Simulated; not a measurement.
## AlCu₃: relaxed-ion elastic tensor

Level of theory: DFT PBE, scalar-relativistic, plane waves, PAW. Settings: 420 eV plane-wave cutoff, Γ-centred 18×18×18 mesh, Fermi-Dirac smearing of 0.15 eV. No spin polarisation.

Relaxed structure:
```yaml
crystal:
  lattice:
    - [4.11237, 2.37428, 0.86661]
    - [-4.11237, 2.37428, 0.86661]
    - [0.00000, -4.74856, 0.86661]
  atoms:
    - { symbol: Al, position: [0.00000, 0.00000, 0.00000] }
    - { symbol: Cu, position: [0.50000, 0.50000, 0.00000] }
    - { symbol: Cu, position: [0.00000, 0.50000, 0.50000] }
    - { symbol: Cu, position: [0.50000, 0.00000, 0.50000] }
```

The structure comes from a generated guess, relaxed at this level; another structure or a mixture of phases may lie lower. In a metal, frequencies and elastic constants depend on the k mesh and the smearing, soft modes and shear constants most.

Question: Give the relaxed-ion elastic constants (GPa, Voigt order xx yy zz yz xz xy, on the Cartesian axes of the cell above).

Answer:
```
230.8  96.2  62.2 -51.7   0.0   0.0
 96.2 230.8  62.2  51.7   0.0   0.0
 62.3  62.3 246.4   0.0   0.0   0.0
-51.7  51.7   0.0  35.5   0.0   0.0
  0.0   0.0   0.0   0.0  35.5 -51.7
  0.0   0.0   0.0   0.0 -51.7  67.3
```

Question: Is the crystal stable against homogeneous strain?

Answer: Too close to call: the least eigenvalue is -3.3 GPa, within what the k mesh leaves open in a metal.

Cost: the PBE elastic-constant run behind this (4 atoms in its input) needed 22 min on one thread of Arm Neoverse V1, with a peak memory of 2.4 GiB. The command was `dft run input.yaml --threads 1 --pin off --max-ram 3072MiB --backend cpu --events-out ev --progress --plain --runs-dir out`. The host was shared, and the program was a development build.
